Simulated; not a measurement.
# Squeezing ZnO (wurtzite type)

```
CELL_PARAMETERS angstrom
3.27911 0.00000 0.00000
-1.63955 2.83979 0.00000
0.00000 0.00000 5.29398
ATOMIC_POSITIONS crystal
Zn 0.33333 0.66667 0.99848
Zn 0.66667 0.33333 0.49848
O 0.33333 0.66667 0.37752
O 0.66667 0.33333 0.87752
```

The cell comes from a relaxation on PAW files under the same functional, begun from a prototype that needn't be the stable phase.

Its volume is scaled, and at each volume shape and atoms are relaxed on PAW files; all methods then take that cell.

Level of theory: DFT with PBE, scalar-relativistic, in the program; a Γ-centred 13×13×7 k mesh, Fermi–Dirac smearing of 0.05 eV, no spin polarisation. LAPW: all electrons, basis error target 1 meV/atom; PAW: frozen-core files, cutoff 420 eV.

Energies are extrapolated to zero smearing and count from the unscaled cell; pressure is positive in compression; gaps take the mesh and a band path. No temperature or zero-point motion is included.

```json
{"V/V0": "1.00", "V (Å³/atom)": "12.32", "P LAPW (GPa)": "-0.07", "ΔE LAPW (eV/atom)": "0.000", "P PAW − LAPW (GPa)": "0.09", "ΔE PAW − LAPW (meV/atom)": "0.0", "gap (eV)": "0.76", "space group": "P6_3mc", "shortest distance (Å)": "1.999"}
{"V/V0": "0.94", "V (Å³/atom)": "11.58", "P LAPW (GPa)": "9.07", "ΔE LAPW (eV/atom)": "0.020", "P PAW − LAPW (GPa)": "0.10", "ΔE PAW − LAPW (meV/atom)": "0.4", "gap (eV)": "–", "space group": "P6_3mc", "shortest distance (Å)": "1.958"}
{"V/V0": "0.88", "V (Å³/atom)": "10.85", "P LAPW (GPa)": "21.8", "ΔE LAPW (eV/atom)": "0.089", "P PAW − LAPW (GPa)": "0.11", "ΔE PAW − LAPW (meV/atom)": "0.9", "gap (eV)": "?", "space group": "P6_3mc", "shortest distance (Å)": "1.915"}
{"V/V0": "0.80", "V (Å³/atom)": "9.86", "P LAPW (GPa)": "47.1", "ΔE LAPW (eV/atom)": "0.295", "P PAW − LAPW (GPa)": "0.12", "ΔE PAW − LAPW (meV/atom)": "1.6", "gap (eV)": "1.08", "space group": "P6_3mc", "shortest distance (Å)": "?"}
```

(1) What belongs in the row "0.88", column "gap (eV)"?

(2) What belongs in the row "0.80", column "shortest distance (Å)"?

(3) How do the Löwdin populations by LAPW change from the unscaled cell to the last row?

Answers

(1) 0.95.

(2) 1.856.

(3) Zn 4s 0.62 → 0.58, O 2s 1.87 → 1.84, O 2p 5.35 → 5.44 electrons an atom. These are projections on the shells that the free atoms fill; 0.37 e a cell lies outside them at the start and 0.38 e at the end.

Cost: 8 timed runs behind this (inputs of 4 atoms) took 11 s to 2.9 min of wall time each (median 80 s), on one thread of Intel Xeon Platinum 8259CL (Skylake/Cascade Lake). Launch command: `dft run input.yaml --threads 1 --pin off --max-ram 3072MiB --backend cpu --events-out ev --progress --plain --runs-dir out`. The hosts were shared, and the program was a development build.
